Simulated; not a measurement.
Zincblende SnS, relaxed with r2SCAN in a plane-wave code. Space group F-43m (No. 216), cubic; conventional cell a = 6.480 Å, 34.02 Å³ an atom. Around Sn lie 4 S at 2.81 Å; around S lie 4 Sn at 2.81 Å.

The axes x, y and z are those of this cell:
```yaml
crystal:
  lattice:
    - [0.00000, 3.24013, 3.24013]
    - [3.24013, 0.00000, 3.24013]
    - [3.24013, 3.24013, 0.00000]
  atoms:
    - { symbol: Sn, position: [0.00000, 0.00000, 0.00000] }
    - { symbol: S, position: [0.25000, 0.25000, 0.25000] }
```

Unstrained: HSE06 gives an indirect gap of 0.471 eV, from W to X; the least direct gap is 1.135 eV at X. Meshes: HSE06 6×6×6. Strains are changes of length per length. After each strain the atoms were relaxed again with r2SCAN within the symmetry that the strain leaves, so tilts or polar shifts that break it weren't tested; points keep the names that they have in the unstrained zone. The cell comes from a prototype generator: it can be a known phase or a hypothetical one. Spin polarisation is off.

**Question.** For epitaxial -0.4 % in the xy plane, how far does the free direction move, and what happens to the gap?

**Answer.** The normal strain at zero normal stress is +0.82 %, 2.05 of the in-plane strain with the sign turned. HSE06: the gap goes from 0.471 to 0.445 eV (-0.026 eV); the edges go from W → X to (0.255, -1/2, -0.245) → X.

**Question.** Estimate what uniaxial -2.72 % along z, other directions held does to the gap.

**Answer.** HSE06: the gap goes from 0.471 to 0.238 eV (-0.233 eV).

**Question.** Estimate what biaxial +1.18 % in x and y, z held does to the gap.

**Answer.** HSE06: the gap goes from 0.471 to 0.515 eV (+0.044 eV).

No spin-orbit coupling is included; it can move band edges with weight on the heavy atoms by tenths of an eV.

Where an edge lies off the special points, it is a point of the mesh or the k point where a search put PBE's edge or least direct gap, reused for the other functionals, whose own edges may lie a little apart.

Coordinates of k points refer to the reciprocal vectors of the primitive cell of the runs.

Time and hardware: 4 timed runs behind this (HSE06 single point; inputs of 2 atoms) took 38 s to 1.8 min of wall time each, on 2 to 4 threads of Arm Neoverse V2 (where recorded). Some hosts were shared with other jobs. The program was a development build.
